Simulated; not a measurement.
**Energy ranking of Sr₄Er structures**

Level of theory: DFT PBE, scalar-relativistic, plane waves, PAW, and for the lanthanide a 4f-in-core norm-conserving potential. Settings: cutoff 770 eV, Γ-centred meshes spaced at most about 0.3 Å⁻¹, and about 0.25 Å⁻¹ or finer for metals (2π included), Gaussian smearing. No spin polarisation.

The zero of energy is the elements' standard structures at the same level; no fitted shifts are applied.

All energies are static (0 K, no zero-point motion). The comparison covers the computed candidates alone.

Invented guesses were relaxed alike, and ends that match in structure were merged. ΔE counts from the first row. Coordination counts all near atoms (those within 1.25 times the shortest distance at each site; a plus sign parts nearer from farther groups; a slash parts the counts of unlike sites). The ends were matched against large subsets of the Crystallography Open Database and the Materials Project, so a missing match doesn't prove that a structure is unreported.

```csv
#,reached from,type and space group,atoms,Å³/atom,coordination,ΔE (meV/atom),gap on mesh (eV),in databases
1,random cell,R-3m (No. 166),5,56.7,"Sr 2/12+6, Er 6",0,0.00,no match
2,SnI4 type (P-43m),P-43m (No. 215),5,56.7,"Sr 1+3, Er 4",145,0.00,no match
3,random cell,P6/mmm (No. 191),5,72.0,"Sr 6/2+6, Er 2",338,0.00,no match
4,random cell,Pm-3m (No. 221),5,52.4,"Sr 2/6, Er 12+8",366,0.00,no match
```

The lowest: Space group R-3m (No. 166), trigonal, a = 8.971 Å, c = 12.206 Å. Around Sr on a site of symmetry 2/m lie 2 Er at 3.29 Å, 6 Sr at 4.49 Å and 6 Sr at 4.82 Å; Sr on a site of symmetry -3m is surrounded by 6 Sr at 4.49 Å and 6 Sr at 4.82 Å; Er is surrounded by 6 Sr at 3.29 Å. Its energy over the elements is +0.60 eV/atom. The separate elements lie lower, so it is unstable against them. An observed structure of this formula, if there is one, may be missing.

```cif
data_structure
_symmetry_space_group_name_H-M 'P 1'
_symmetry_Int_Tables_number 1
_cell_length_a 6.5863
_cell_length_b 6.5863
_cell_length_c 6.5863
_cell_angle_alpha 85.845
_cell_angle_beta 85.845
_cell_angle_gamma 85.845
_cell_volume 283.56
loop_
_atom_site_label
_atom_site_type_symbol
_atom_site_fract_x
_atom_site_fract_y
_atom_site_fract_z
_atom_site_occupancy
Sr1 Sr 0.50000 0.50000 0.00000 1
Sr2 Sr 0.00000 0.50000 0.50000 1
Sr3 Sr 0.50000 0.00000 0.50000 1
Sr4 Sr 0.00000 0.00000 0.00000 1
Er1 Er 0.50000 0.50000 0.50000 1
```

The second: Space group P-43m (No. 215), cubic, a = 6.568 Å. Sr is surrounded by 1 Er at 3.30 Å and 3 Sr at 3.90 Å; Er is surrounded by 4 Sr at 3.30 Å. Counting all near atoms, the first has Sr 2/12+6, Er 6 and the second has Sr 1+3, Er 4. Cells relaxed within their symmetry can be saddle points. Some candidate types were left out of the draw beforehand, so a known form may be missing.

The lanthanide is trivalent by construction, without f bands, f moments or other valences. The reference runs of the other elements, and any phases without the lanthanide, used 420 eV, which shifts energies against them by under 10 meV/atom. The lanthanide's reference is the lowest of its hcp, dhcp and fcc cells.
